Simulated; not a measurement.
**LuPO4 — O-17 nuclear quadrupole resonance**

Cell: a structure deposited in the COD (listed for 773 K), its atoms then relaxed with PBE in this cell.

```cif
data_LuPO4
_symmetry_space_group_name_H-M 'I4_1/amd:1'
_symmetry_Int_Tables_number 141
_cell_length_a 6.8090
_cell_length_b 6.8090
_cell_length_c 5.9768
_cell_angle_alpha 90.000
_cell_angle_beta 90.000
_cell_angle_gamma 90.000
loop_
_atom_site_label
_atom_site_type_symbol
_atom_site_symmetry_multiplicity
_atom_site_Wyckoff_symbol
_atom_site_fract_x
_atom_site_fract_y
_atom_site_fract_z
Lu Lu 4 a 0.0000 0.5000 0.2500
P P 4 b 0.0000 0.0000 0.5000
O O 16 h 0.0000 0.1773 0.3372
```

One atom of each set is listed; the run and its k-mesh use a cell of 12 atoms with edges of 5.67, 5.67, 5.67 Å.

All values are calculated (DFT, PBEsol, plane waves and PAW, scalar-relativistic, 420 eV cutoff, Γ-centred 5×5×5 k-points, Fermi–Dirac smearing 0.02 eV), not measured.

O-17: I = 5/2, Q = -25.58 mb (year-2017 value). Static lattice, zero field.

Q: The simulated lines lie at 0.882, 1.66 MHz. What are |C_Q|, η and |V_zz| at O?

A: For I = 5/2 and η = 0 the lines are 3|C_Q|/20 and twice that; η pulls their ratio below 2. Here |C_Q| = 5.59 MHz, η = 0.22 and |V_zz| = 9.04 × 10²¹ V/m². The calculation gives V_zz positive; the lines don't show the sign. The site has 1 P at 1.55 Å, 2 Lu at 2.26–2.35 Å.

At O V_zz points along its shortest bond, to P (within 4°).

Without spin–orbit coupling the gradients at and beside Lu can be off by some per cent, at some sites by more.

Run time: the run behind this (12 atoms in its input) took 21 s (wall time) on one thread of Arm Neoverse V1, with a peak memory of 0.54 GiB. Command: `dft run input.yaml --threads 1 --pin off --max-ram 2560MiB --backend cpu --events-out ev --progress --plain --runs-dir out`. The host was shared, so the time is rough. The program was a development build.
